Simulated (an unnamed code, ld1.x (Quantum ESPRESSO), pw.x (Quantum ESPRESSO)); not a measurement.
## What a changed setting does to a pw.x run (bcc Rb)

Potential: norm-conserving Troullier–Martins (Kleinman–Bylander form), ld1.x (Quantum ESPRESSO) 7.5, PBEsol; core [Kr], reference 5s1 5p0; waves: 5s (bound): rc 4.10 bohr; 5p (bound, empty): rc 3.80 bohr; 4d channel at 0.15 Ry: rc 3.80 bohr; local part: all-electron potential smoothed inside 3.85 bohr (lloc = -2); core correction: a·sin(br)/r model core inside 2.78 bohr.

The reference run (k-mesh 8³, cutoffs 50/200 Ry, Fermi–Dirac 0.01 Ry, mixing_beta 0.4, conv_thr 1e-9, no spin) gives -0.03 GPa at 86.891 Å³/atom, where all-electron LAPW gives -0.00 GPa. This run, with its own iteration cap, changes ecutwfc (ecutrho with it) to 3, a wrong or extreme entry chosen on purpose.

```
&control
  calculation='scf', prefix='x', pseudo_dir='./', outdir='./tmp', tstress=.true., disk_io='none'
/
&system
  ibrav=0, nat=1, ntyp=1, ecutwfc=3, ecutrho=12, nbnd=7,
  occupations='smearing', smearing='fd', degauss=0.01
/
&electrons
  conv_thr=1e-09, mixing_beta=0.4, electron_maxstep=70
/
ATOMIC_SPECIES
Rb 1.0 Rb.UPF
CELL_PARAMETERS angstrom
  -2.79021885 2.79021885 2.79021885
  2.79021885 -2.79021885 2.79021885
  2.79021885 2.79021885 -2.79021885
ATOMIC_POSITIONS crystal
Rb 0.0000 0.0000 0.0000
K_POINTS automatic
8 8 8 0 0 0
```

```bash
pw.x < Rb.scf.in > Rb.scf.out
```

How does the run end?

It converges in 6 iterations; the free energy moves by +78.4 meV/atom and the pressure by +0.12 GPa. The result is not a property of the crystal.

```
Message from routine setup:
     using ibrav=0 with symmetry is DISCOURAGED, use correct ibrav instead
     lattice parameter (alat)  =       9.1327  a.u.
     unit-cell volume          =     586.3695 (a.u.)^3
     number of electrons       =         1.00
     number of Kohn-Sham states=            7
     kinetic-energy cutoff     =       3.0000  Ry
     charge density cutoff     =      12.0000  Ry
     scf convergence threshold =      1.0E-09
     Exchange-correlation= PBESOL
     number of k points=    29  Fermi-Dirac smearing, width (Ry)=  0.0100
     iteration #  1     ecut=     3.00 Ry     beta= 0.40
     total energy              =      -1.84449266 Ry
     estimated scf accuracy    <       0.00058996 Ry
     iteration #  2     ecut=     3.00 Ry     beta= 0.40
     total energy              =      -1.84447827 Ry
     estimated scf accuracy    <       0.00021419 Ry
     iteration #  3     ecut=     3.00 Ry     beta= 0.40
     total energy              =      -1.84447988 Ry
     estimated scf accuracy    <       0.00000004 Ry
     iteration #  4     ecut=     3.00 Ry     beta= 0.40
     total energy              =      -1.84447991 Ry
     estimated scf accuracy    <       0.00000001 Ry
     iteration #  5     ecut=     3.00 Ry     beta= 0.40
     total energy              =      -1.84447991 Ry
     estimated scf accuracy    <          1.1E-09 Ry
     iteration #  6     ecut=     3.00 Ry     beta= 0.40
     the Fermi energy is    -0.2405 ev
!    total energy              =      -1.84447991 Ry
     estimated scf accuracy    <          1.8E-11 Ry
     smearing contrib. (-TS)   =      -0.00380616 Ry
     The total energy is F=E-TS. E is the sum of the following terms:
     one-electron contribution =       0.27206139 Ry
     hartree contribution      =       0.00197460 Ry
     xc contribution           =      -1.76961143 Ry
     ewald contribution        =      -0.34509832 Ry
     convergence has been achieved in   6 iterations
          total   stress  (Ry/bohr**3)                   (kbar)     P=        0.88
     Message from routine punch:
     Nothing written, as per user request (disk_io='none')
```

The run took about 0.2 s on one core of a shared host (Neoverse-V2, 96 threads, 742 GiB, load 72).
